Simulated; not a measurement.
## ThIn3 (AuCu3-type structure)

The computed numbers are results of r²SCAN, scalar-relativistic (no spin polarisation) in a plane-wave PAW code at 500 eV, Γ-centred 8×8×8 mesh, 0.05 eV Gaussian smearing. The datasets are the program's generated set soft_2.

```yaml
crystal:
  lattice:
    - [4.86735, 0.00000, 0.00000]
    - [0.00000, 4.86735, 0.00000]
    - [0.00000, 0.00000, 4.86735]
  atoms:
    - { symbol: Th, position: [0.00000, 0.00000, 0.00000] }
    - { symbol: In, position: [0.00000, 0.50000, 0.50000] }
    - { symbol: In, position: [0.50000, 0.50000, 0.00000] }
    - { symbol: In, position: [0.50000, 0.00000, 0.50000] }
```

The start was a prototype's sites filled with these elements; the Crystallography Open Database holds the compound in this structure.

At this volume the pressure is -5.1 GPa, so the search was stopped short, and this level's equilibrium lies at a smaller volume.

Path: Γ–X–M–Γ–R–X | R–M, with Γ = (0.000, 0.000, 0.000), X = (0.000, 0.500, 0.000), M = (0.500, 0.500, 0.000), R = (0.500, 0.500, 0.500) in reciprocal vectors of the calculation's cell.

Question: Is it a metal or an insulator, and if it has a gap, where are the band edges on this path?

Answer: A metal: bands cross the Fermi level.

Levels between -3 and 5 eV from the Fermi level at the path's named points:
```tsv
point	below E_F (eV)	above E_F (eV)
Γ	-1.42 -1.42 -1.42	0.88 0.88 0.88 1.66 1.66 1.66 1.78 2.27 2.27 2.27 2.92 3.17 3.17 4.93 4.93 4.93
X	-2.36 -1.83 -1.83 -1.58	0.56 0.56 1.23 1.38 1.72 1.77 1.90 1.90 2.47 3.11 3.11 3.18 3.48 4.04 4.04
M	-0.94 -0.94	0.80 0.91 0.91 1.11 1.72 1.72 1.86 1.94 2.27 2.36 2.97 3.79 3.79 4.40
R	-1.75 -1.75 -1.75	1.61 1.61 1.61 1.77 1.77 1.77 2.01 2.07 2.98 2.98 4.51 4.51 4.51
```

The calculation's cell holds 51 valence electrons, an odd number. Without magnetic order each band takes two, so one stays part-filled and the crystal must be a metal. (Only strong correlation, outside this picture, could make a Mott insulator of it.)

Spin–orbit coupling, which matters for such heavy elements, is left out.

The r2SCAN single point behind this (4 atoms in its input) needed 25 s on 4 threads of Arm Neoverse V1, with a peak memory of 0.81 GiB. Launch command: `dft run input.yaml --threads 4 --pin off --max-ram 8192MiB --backend cpu --events-out ev --progress --plain --runs-dir out`. The host was shared, and the program was a development build.
